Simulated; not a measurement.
Crystal: AgAu.

```xyz
2
Lattice="2.9180 0.0000 0.0000 0.0000 2.9180 0.0000 0.0000 0.0000 4.1895" Properties=species:S:1:pos:R:3 pbc="T T T"
Ag    0.0000    0.0000    0.0000
Au    1.4590    1.4590    2.0948
```

The cell was built by a generator and needn't be a form met in nature.

```yaml
Program: an electronic-structure code
Task: relaxation of cell and atoms
Functional: r2SCAN
Dispersion: D4
Potentials_or_basis: built-in PAW
Cutoff: "500 eV (not typed: the program's choice for these potentials)"
k_mesh: 9 × 9 × 6
Occupations: fermi-dirac, width 0.05 eV
Spin: no spin polarisation
```

At the start: volume 17.84 Å³/atom.

How do energy, volume and symmetry change on relaxing?

It ends after 5 steps and the volume is 17.14 Å³/atom (-3.9 %); space group P4/mmm (No. 123, to 0.05 Å).

Step by step:
```
step  energy change (eV)  largest force (eV/Å)  volume (Å³)
   1              0.0000                0.0000        35.67
   2             -0.0230                0.0000        34.47
   3             -0.0237                0.0000        34.25
   4             -0.0237                0.0000        34.28
   5             -0.0230                0.0000        34.28
```

Final structure:
```
Ag Au
1.0
     2.86857    0.00000    0.00000
     0.00000    2.86857    0.00000
     0.00000    0.00000    4.16583
Ag Au
1 1
Direct
  0.00000 0.00000 0.00000
  0.50000 0.50000 0.50000
```

Caveat: the plane-wave basis is chosen anew once the cell has moved, so the energies of steps on either side of that aren't comparable; pairwise dispersion overbinds metals, which lowers pressure and volume; the PAW data sets come from PBE, with cores solved anew for the run's functional, which leaves a small shift of forces and pressure.

The r2SCAN+D4 cell relaxation behind this (2 atoms in its input) needed 13 s (wall time) on 2 threads of Intel Xeon Platinum 8488C (Sapphire Rapids), with a peak memory of 0.52 GiB. Launch command: `dft run input.yaml --threads 2 --pin off --max-ram 5632MiB --backend cpu --events-out ev --progress --plain --runs-dir out`. The host was shared, and the program was a development build.
